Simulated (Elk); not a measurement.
**A metal with nuclear charge 47.58 (Ag–Cd)**

The nuclei carry fractional charges, and the cell as many electrons: an alchemical model of alloying.

Elk 11.2.3 (with local patches), all-electron APW+lo, PBEsol, scalar-relativistic bands, R·Kmax = 7.5, lmax = 8, energies extrapolated to zero smearing, Fermi–Dirac smearing of 0.054 eV, spheres of 2.60 bohr, meshes bcc 16×16×16, fcc 15×15×15, hcp 15×15×8; all structures at 19.64 Å³/atom, hcp at c/a = 1.62. For eight real non-magnetic metals such differences agreed with a second LAPW code within 2 meV/atom on the same meshes, but the meshes themselves leave up to 10 meV/atom. N(EF) comes from the interpolated density of states. The volume was set, not relaxed.

| structure | E − E(bcc, no spin) (meV/atom) | N(EF), interpolated DOS (states/eV/atom) |
| --- | --- | --- |
| bcc | 0.0 | 0.24 |
| fcc | -11.6 | ? |
| hcp | -20.4 | ? |

Problem. What belongs in the row "hcp", column "N(EF), interpolated DOS (states/eV/atom)"?

Solution. 0.31.

Problem. What belongs in the row "fcc", column "N(EF), interpolated DOS (states/eV/atom)"?

Solution. 0.28.

Time and hardware: 3 timed runs behind this needed 21 to 56 s of wall time each, on one thread of Arm Neoverse N1. Launch command: `OMP_NUM_THREADS=1 elk`. The hosts were shared, so the times are rough.
